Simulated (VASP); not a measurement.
Runs of VASP 6.6.1 on ThGe2. The structure is hexagonal, space group P6/mmm (No. 191). The conventional cell has a = 4.448 Å, b = 4.448 Å, c = 4.031 Å, α = 90.00°, β = 90.00°, γ = 120.00°. Th (site symmetry 6/mmm) has 12 Ge at 3.26 Å as nearest neighbours. Ge (site symmetry -6m2) is surrounded by 3 Ge at 2.57 Å. The cell comes from a database or a generator and needn't be the stable form of this composition.

| task | cell | k mesh | cutoff (eV) | mesh quality | gap on the mesh (eV) | pressure (GPa) |
| --- | --- | --- | --- | --- | --- | --- |
| single point | P6/mmm, 23.03 Å³/atom | 6 × 6 × 4 | 520 | coarse | none | 0.1 |
| relaxation of shape and atoms at fixed volume | relaxed at fixed volume | 6 × 6 × 4 | 600 | coarse | none | -0.7 |
| single point | P6/mmm, 23.3 Å³/atom | 6 × 6 × 4 | 520 | coarse | none | -0.8 |
| single point | P6/mmm, 23.12 Å³/atom | 10 × 10 × 8 | 520 | not flagged | none | (a) |

Alike in all rows: level PBE; potentials or basis VASP PAW PBE potentials, release 64 (Th, Ge_d); no spin polarisation; smearing gaussian 0.05 eV.

Problem. Estimate the missing entries.

Solution. (a) -0.2.

Caveats: some runs use coarse meshes; spin-orbit coupling is left out, which moves the levels of the heavy elements.

A k mesh can miss the band edges, and the runs leave out spin-orbit coupling on Ge, Th.

A gap of «none» marks a metal or a gap under the smearing width.

Wall-clock times with 3 atoms in the input: PBE single point (3 runs), 40 s to 7 min each; PBE cell relaxation, 58 s. They ran on one MPI rank of Intel Xeon 6975P-C (Granite Rapids). Launch command: `mpirun -np 1 vasp_std > vasp.out`. The times give a sense of scale, and aren't a controlled comparison. The hosts were shared, so the times are rough.
